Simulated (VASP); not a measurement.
Here is a VASP 6.6.1 calculation.

Contents of INCAR:

```
PREC = Accurate
ENCUT = 600
EDIFF = 1E-6
ISMEAR = -1
SIGMA = 0.02
LREAL = F
LASPH = T
NELM = 100
ALGO = Normal
ISIF = 3
LWAVE = F
LCHARG = F
GGA = PE
IBRION = 2
NSW = 80
EDIFFG = -0.005
```

Contents of KPOINTS:

```
regular mesh
0
Gamma
  8 8 8
```

Contents of POSCAR:

```
TlBr
1.0
    0.0000000000      2.7064580000      2.7064580000
    2.7064580000      0.0000000000      2.7064580000
    2.7064580000      2.7064580000      0.0000000000
Tl Br
1 1
Direct
    0.0000000000      0.0000000000      0.0000000000
    0.5000000000      0.5000000000      0.5000000000
```

Potentials or basis: VASP PAW PBE potentials, release 64 (Tl_d, Br).

Launch:

```sh
$ cat potpaw_PBE.64/Tl_d/POTCAR potpaw_PBE.64/Br/POTCAR > POTCAR
$ mpirun -np 1 vasp_std > vasp.out
```

Problem. Predict the band gap on the k mesh.

Solution. 2.29 eV, direct.

Problem. Estimate the relaxed volume.

Solution. 38.57 Å³/atom.

Problem. Predict the relaxed cell.

Solution. a = 4.778 Å, b = 4.778 Å, c = 4.778 Å, α = 60.00°, β = 60.00°, γ = 60.00°.

Step by step:
```tsv
step	energy change (eV)	largest force (eV/Å)	pressure (GPa)	volume (Å³)
1	0.0000	0.0000	54.83	39.65
2	-3.3251	0.0000	-2.06	92.71
3	-3.4192	0.0000	1.56	71.63
4	-3.4422	0.0000	-0.38	78.99
5	-3.4444	0.0000	-0.04	77.40
6	-3.4440	0.0000	0.17	76.47
7	-3.4440	0.0000	0.18	76.48
8	-3.4440	0.0000	0.17	76.48
9	-3.4440	0.0000	0.17	76.48
10	-3.4440	0.0000	0.17	76.48
11	-3.4440	0.0000	0.17	76.48
12	-3.4440	0.0000	0.17	76.48
13	-3.4440	0.0000	0.17	76.49
14	-3.4440	0.0000	0.17	76.49
15	-3.4440	0.0000	0.18	76.49
16	-3.4440	0.0000	0.19	76.49
17	-3.4440	0.0000	0.16	76.50
18	-3.4441	0.0000	0.16	76.52
19	-3.4441	0.0000	0.16	76.57
20	-3.4442	0.0000	0.12	76.65
21	-3.4443	0.0000	0.08	76.81
22	-3.4444	0.0000	0.01	77.14
```

Caveat: the volume moved by over 15 % at a fixed basis, so the end points are rough; spin-orbit coupling is left out, which as a rule narrows the gap of such compounds by several tenths of an eV. A k mesh can miss the band edges.

Run time: the PBE cell relaxation behind this (2 atoms in its input) needed 2.2 min of wall time on one MPI rank of AMD EPYC 7R13 (Zen 3). The host was shared with other jobs.
